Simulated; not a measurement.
All cells: G0W0@PBE, full frequency by contour deformation, all-electron datasets in plane waves (scalar-relativistic, Gaussian nuclei); response cutoff 200 eV, empty bands to 200 eV, primitive cells on a 4×4×4 mesh, no spin-orbit coupling. Band edges are those of the mesh. The mesh is coarse, the sums aren't at the basis limit and many cells are compressed or hypothetical, so the values aren't those of the ambient crystals.

**Question.** Which cell has the G0W0 correction to the gap between the Kohn-Sham band edges equal to 0.88 eV?
A. BAs (F-43m), 2 atoms, 13.3 Å³ an atom
B. SnO₂ (Fm-3m), 3 atoms, 9.6 Å³ an atom
C. OsO₂ (Fm-3m), 3 atoms, 9.5 Å³ an atom
D. BN (F-43m), 2 atoms, 5.3 Å³ an atom
E. AlAs (F-43m), 2 atoms, 22.0 Å³ an atom

**Answer.** C. The others: BN 1.66 eV, SnO2 1.39 eV, BAs 0.58 eV, AlAs 0.70 eV.

Model cells at fixed atoms, which needn't be the relaxed known crystals. OsO2: open d or f shells are treated without spin polarisation, so the state needn't be the lowest. The mesh overscreens BAs, AlAs strongly, which shrinks the G0W0 correction.
